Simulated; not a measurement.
**Ga2SbN (ordering on zincblende) by several functionals**

All numbers come from an electronic-structure code. The calculation is non-magnetic, and the structure need not be a phase that has been made.

Ga2SbN, ordered on the zincblende lattice (R3m) with 4 atoms a cell, relaxed with r2SCAN. Around N lie 4 Ga at 1.93–2.20 Å; around Sb lie 4 Ga at 2.54–2.70 Å; around Ga lie 3 N at 2.20 Å and 1 Sb at 2.70 Å; around Ga lie 1 N at 1.93 Å and 3 Sb at 2.54 Å.

Space group R3m:H (No. 160). a = 3.724 Å, b = 3.724 Å, c = 19.340 Å, α = 90.00°, β = 90.00°, γ = 120.00°
```tsv
atom	site	symmetry	x	y	z
N	3a	3m	0.6667	0.3333	0.3321
Sb	3a	3m	0.3333	0.6667	0.1626
Ga	3a	3m	0.3333	0.6667	0.0230
Ga	3a	3m	0.6667	0.3333	0.2323
```

Relaxed lattice by functional, symmetry kept:
```
functional  k mesh  a (Å)   c (Å)  volume (Å³/atom)
       PBE   8×8×8  3.723  19.996             20.01
    r2SCAN   8×8×8  3.724  19.340             19.35
```

Gaps on the r2SCAN cell, each the least over its mesh and the special points:
```json
{"level": "PBE", "k mesh": "8×8×8", "gap (eV)": "none (overlap 1.54)", "kind": "–", "edges": "–", "least direct gap (eV)": "–"}
{"level": "PBE+SOC", "k mesh": "8×8×8", "gap (eV)": "none (overlap 1.25)", "kind": "–", "edges": "–", "least direct gap (eV)": "–"}
{"level": "r2SCAN", "k mesh": "8×8×8", "gap (eV)": "none (overlap 1.53)", "kind": "–", "edges": "–", "least direct gap (eV)": "–"}
```
All runs use a smearing of 0.02 eV.
Wave cutoffs: 420 eV, 500 eV (r2SCAN).
Points off the special ones are mesh points or PBE's searched band edges, reused at the other levels.

r2SCAN gives no gap: the lowest nominally empty band dips 1.53 eV below the top of the last filled one (its bottom at Γ–S₀ (0.36 of the way from Γ), the top at Γ), so the cell is a metal or semimetal at this level. PBE+SOC gives no gap: the lowest nominally empty band dips 1.25 eV below the top of the last filled one (its bottom at Γ–S₀ (0.36 of the way from Γ), the top at Γ), so the cell is a metal or semimetal at this level.

No level opens a gap, but no hybrid is among them, and semilocal functionals can close a real gap.

Only the levels marked +SOC include spin-orbit coupling.

Timing: 5 timed runs behind this (inputs of 4 atoms) needed 13 to 98 s of wall time each (median 65 s), on 2 threads of Arm Neoverse V1. Among them: PBE band structure, 13 s; r2SCAN single point, 19 s; PBE relaxation, 90 s; r2SCAN relaxation, 98 s. Launch command: `dft run input.yaml --threads 2 --pin off --max-ram 2211MiB --backend cpu --events-out ev --progress --plain --runs-dir out`. This isn't a like-for-like benchmark. The hosts were shared, so the times are rough. The program was a development build.
